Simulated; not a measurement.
# ThS (rocksalt): a single-point run

Aim: a sound single-point run of ThS (rocksalt). The structure is shown as the input types it.

Program: an electronic-structure code. Level of theory: DFT PBE, scalar-relativistic, plane waves, PAW. These are calculated values, not measurements.

### Step 1. The structure to begin with

The structure is cubic, space group Fm-3m (No. 225). The conventional cell has a = 5.682 Å, b = 5.682 Å, c = 5.682 Å, α = 90.00°, β = 90.00°, γ = 90.00°. Th (site symmetry m-3m) is surrounded by 6 S at 2.84 Å. S (site symmetry m-3m) has 6 Th at 2.84 Å as nearest neighbours.

Structure file:

```xyz
2
Lattice="0.0000 2.8410 2.8410 2.8410 0.0000 2.8410 2.8410 2.8410 0.0000" Properties=species:S:1:pos:R:3 pbc="T T T"
Th    2.8410    2.8410    2.8410
S     0.0000    0.0000    0.0000
```

### Step 2. The run

The input, input.yaml:

```yaml
crystal:
  lattice:
    - [0.0, 2.8409996151, 2.8409996151]
    - [2.8409996151, 0.0, 2.8409996151]
    - [2.8409996151, 2.8409996151, 0.0]
  atoms:
    - { symbol: Th, position: [0.5, 0.5, 0.5] }
    - { symbol: S, position: [0.0, 0.0, 0.0] }
basis:
  ecutwfc: 420
  ecutrho_ratio: 4
kpoints:
  mp_grid: { grid: [8, 8, 8] }
hamiltonian:
  xc: pbe
scf:
  occupations: { method: gaussian, width: 0.05 }
  convergence: { dr2_threshold: 0.0 }
  max_iter: 60
output:
  forces: true
  stress: true
```

Launch:

```bash
> dft run input.yaml --threads 4 --pin off --max-ram 6144MiB --backend cpu --events-out ev --progress --plain --runs-dir out
```

The program printed:

```text
Error: invalid value for `scf.convergence.dr2_threshold`: must be finite and > 0; got 0 eV
```

Wall time 0.02 s (4 threads of Arm Neoverse V2, shared host); peak memory 0.03 GiB.

### Step 3. What went wrong

Nothing was computed: the input was turned down at the start. Its message: «invalid value for `scf.convergence.dr2_threshold`: must be finite and > 0; got 0 eV»

Look at the input: scf.convergence.dr2_threshold is 0.0. The program checks this value's range before starting, and it fails the check.

Remedy: delete scf.convergence.dr2_threshold (the default then holds).

### Step 4. Again, with the input mended

Other changes include scf.max_iter, output requests.

Edit input.yaml of step 2 so:

```diff
@@ -17,4 +17,2 @@
   occupations: { method: gaussian, width: 0.05 }
-  convergence: { dr2_threshold: 0.0 }
-  max_iter: 60
 output:
@@ -22 +20,2 @@
   stress: true
+  eigenvalues: true
```

Launch:

```bash
> dft run input.yaml --threads 4 --pin off --max-ram 6144MiB --backend cpu --events-out ev --progress --plain --runs-dir out
```

Excerpt of the output:

```text
[...]
Basis set: ecut = 420 eV, 893 PW (Γ), exchange–correlation on 54×54×54 points (8 copies of the dense FFT grid, shifted against one another)
[...]
k-points: 29 of 512
[...]
SCF iter   1: F=—  HF=-14139.413242 eV  |F-HF|=—  |Δ(HF+E_count)|=         —  Δρ=2.39e-3  dr2=1.15e-3  ethr=1.77e-3  ⟨swp⟩=4.8  Hψ=1940  notcnv=0
preconditioner: auto → Kerker (q_TF=auto, 2.335 Å⁻¹)  [metal: Δε(μ)=0.010 eV  Ē_g=11.892 eV  σ=0.050 eV  W_gap=0.11  n_scr=14 (ndim 8)  ℏωp=21.9 eV  f_vac=0.000  D(μ)=3.66/eV (n_scr^D=50)]
SCF iter   2: F=—  HF=-14139.412466 eV  |F-HF|=—  |Δ(HF+E_count)|=   7.76e-4  Δρ=1.36e-3  dr2=3.13e-4  ethr=6.41e-6  ⟨swp⟩=2.2  Hψ=836  notcnv=0
[...]
SCF iter   5: F=-14139.412849 eV  HF=-14139.412849 eV  |F-HF|=1.61e-8  |Δ(HF+E_count)|=   1.05e-6  Δρ=1.25e-5  dr2=3.50e-8  ethr=8.27e-9  ⟨swp⟩=2.9  Hψ=614  notcnv=0
SCF iter   6: F=-14139.412849 eV  HF=-14139.412849 eV  |F-HF|=3.64e-11  |Δ(HF+E_count)|=   2.16e-8  Δρ=1.97e-6  dr2=1.47e-9  ethr=1.94e-10  ⟨swp⟩=2.6  Hψ=1442  notcnv=0
[...]
SCF converged after 6 iterations
Free energy (F): -14139.412849 eV
[...]
E sigma→0 (E₀):  -14139.410584 eV
[...]
Fermi energy:    15.154337 eV
[...]
  P = ⅓ Tr σ = 2.3524 GPa (23.524 kbar)
[...]
```

It took 0.43 s on 4 threads of Arm Neoverse V2, shared host; peak memory 0.32 GiB.

### Step 5. Outcome

| quantity | value |
| --- | --- |
| first try | refused |
| cause | value out of range |
| second try | converged, 6 SCF cycles |
| energy (zero set by the potentials) | -14139.4128 eV |
| pressure | 2.35 GPa |
| gap on the mesh | none (metal on this mesh) |
| largest force | 0.000 eV/Å |

The second try converges in 6 SCF cycles.
